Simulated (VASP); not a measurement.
The system is GaF.

```xyz
2
Lattice="2.8877 0.0000 0.0000 0.0000 2.8877 0.0000 0.0000 0.0000 3.9161" Properties=species:S:1:pos:R:3 pbc="T T T"
Ga    0.0000    0.0000    0.0000
F     1.4438    1.4438    1.9581
```

The cell was built by a generator and needn't be a form met in nature.

```yaml
Program: VASP 6.6.1
Task: relaxation of cell and atoms
Functional: RPBE
Dispersion: D4
Potentials_or_basis: VASP PAW PBE potentials, release 64 (Ga_d, F)
Cutoff: 600 eV
k_mesh: 9 × 9 × 7
Occupations: fermi-dirac, width 0.05 eV
Spin: no spin polarisation
```

At the start: pressure -5.7 GPa; volume 16.33 Å³/atom.

How do energy, volume and symmetry change on relaxing?

Over 23 steps the energy falls by 287.7 meV/atom and the volume is 17.32 Å³/atom (+6.1 %); space group Pm-3m (No. 221, to 0.05 Å).

Step by step:
| step | energy change (eV) | largest force (eV/Å) | pressure (GPa) | volume (Å³) |
| --- | --- | --- | --- | --- |
| 1 | 0.0000 | 0.0000 | -5.69 | 32.65 |
| 2 | -0.1863 | 0.0000 | -0.76 | 29.93 |
| 3 | -0.2101 | 0.0000 | 1.96 | 28.92 |
| 4 | -0.2115 | 0.0000 | 2.89 | 28.60 |
| 5 | -0.2400 | 0.0000 | 1.51 | 29.47 |
| 6 | -0.2700 | 0.0000 | -0.82 | 31.54 |
| 7 | -0.2748 | 0.0000 | 0.99 | 32.05 |
| 8 | -0.3755 | 0.0000 | 30.62 | 33.07 |
| 9 | -0.5498 | 0.0000 | -2.08 | 35.06 |
| 10 | -0.5594 | 0.0000 | 0.54 | 34.76 |
| 11 | -0.5624 | 0.0000 | 4.48 | 34.48 |
| 12 | -0.5284 | 0.0000 | -6.49 | 35.93 |
| 13 | -0.5646 | 0.0000 | 0.17 | 34.73 |
| 14 | -0.5647 | 0.0000 | 0.70 | 34.70 |
| 15 | -0.5681 | 0.0000 | 0.93 | 34.65 |
| 16 | -0.5732 | 0.0000 | 2.67 | 34.49 |
| 17 | -0.5752 | 0.0000 | -0.38 | 34.68 |
| 18 | -0.5752 | 0.0000 | -0.40 | 34.68 |
| 19 | -0.5752 | 0.0000 | -0.31 | 34.67 |
| 20 | -0.5753 | 0.0000 | -0.23 | 34.67 |
| 21 | -0.5754 | 0.0000 | -0.11 | 34.66 |
| 22 | -0.5753 | 0.0000 | 0.34 | 34.63 |
| 23 | -0.5755 | 0.0000 | 0.02 | 34.65 |

Final structure:
```
Ga F
1.0
     3.25701    0.00000    0.00000
     0.00000    3.25701    0.00000
     0.00000    0.00000    3.26619
Ga F
1 1
Direct
  0.00000 0.00000 0.00000
  0.50000 0.50000 0.50000
```

Caveat: the PAW data sets were made with another functional, which shifts forces and pressure a little.

The RPBE+D4 cell relaxation behind this (2 atoms in its input) needed 1.9 min of wall time on one MPI rank of Intel Xeon 6975P-C (Granite Rapids). Launch command: `mpirun -np 1 vasp_std > vasp.out`. The host was shared with other jobs, which can slow a run.
